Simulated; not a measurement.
All numbers below come from DFT PBE, scalar-relativistic, plane waves, PAW. All cells share a 420 eV cutoff and Γ-centred k meshes spaced about 0.3 Å⁻¹ or finer (0.25 for metals, 2π included). No spin polarisation.

All energies are static (0 K, no zero-point motion).

Two relaxed structures of Zr2GeCl4:

A.

```xyz
7
Lattice="3.3469 0.0000 0.0000 -1.6735 2.8985 0.0000 0.0000 0.0000 17.3534" Properties=species:S:1:pos:R:3 pbc="T T T"
Zr    1.6735    0.9662   12.5127
Zr    0.0000    1.9324    4.8406
Ge    0.0000    0.0000    0.0000
Cl    1.6735    0.9662   14.9068
Cl    0.0000    1.9324    2.4466
Cl    1.6735    0.9662    6.6417
Cl    0.0000    1.9324   10.7117
```

B.

```xyz
7
Lattice="3.3334 0.0000 0.0000 -1.6667 2.8868 0.0000 0.0000 0.0000 19.6358" Properties=species:S:1:pos:R:3 pbc="T T T"
Zr    0.0000    0.0000    6.1605
Zr    1.6667    0.9623   13.7323
Ge    0.0000    0.0000    0.0929
Cl    0.0000    0.0000   11.9853
Cl    1.6667    0.9623    7.9074
Cl    1.6667    0.9623    4.4173
Cl    0.0000    0.0000   15.4757
```

Problem. Which form is favoured at zero pressure, and by what margin per atom?

Solution. B is lower, by 0.31 eV/atom. A has space group P-3m1 (No. 164), 24.0 Å³/atom and no gap on its mesh; B has space group P3m1 (No. 156), 27.0 Å³/atom and no gap. Counting Cl atoms around Ge and Zr (those within 1.25 times the shortest such distance or 1.15 times the sum of covalent radii; a plus sign parts nearer from farther groups; the shortest distance is added where it is long for a bond), A has Zr 1+3, Ge 6 from 3.1 Å and B has Zr 6, Ge 1+3 from 4.3 Å. In A, around Zr lie 1 Cl at 2.39 Å and 3 Cl at 2.64 Å; Ge is surrounded by 6 Cl at 3.12 Å and 6 Ge at 3.35 Å; Cl on its first site has 1 Zr at 2.39 Å and 3 Ge at 3.12 Å; 1 more site not described. In B, around Zr on its first site lie 6 Cl at 2.60 Å; Ge has 6 Ge at 3.33 Å; Cl on its first site has 3 Zr at 2.60 Å; 4 more sites not described. Both come from trial cells of a structure search.

Weakly bound directions are ill-defined at this level, which has no dispersion term (P-3m1, P3m1), and this can change margins and order among such cells. Trial moments fell under 0.15 μB along the way in P-3m1 and P3m1; another start might hold them. With atoms moved at random, B came back. A had no clear such test and can be a saddle point.

Wall time of the runs, where recorded: PBE single point (2 runs, 7 atoms), 12 to 18 s each on one thread; PBE cell relaxation (2 runs, 7 atoms), 2.8 to 5.3 min each on one thread; PBE phonon run, 6.3 min on 3 threads. They ran on Arm Neoverse V1. Launch command of the longest: `dft run input.yaml --threads 3 --pin off --max-ram 7680MiB --backend cpu --events-out ev --progress --plain --runs-dir out`. The times give a sense of scale, and aren't a controlled comparison. The hosts were shared, and the program was a development build.
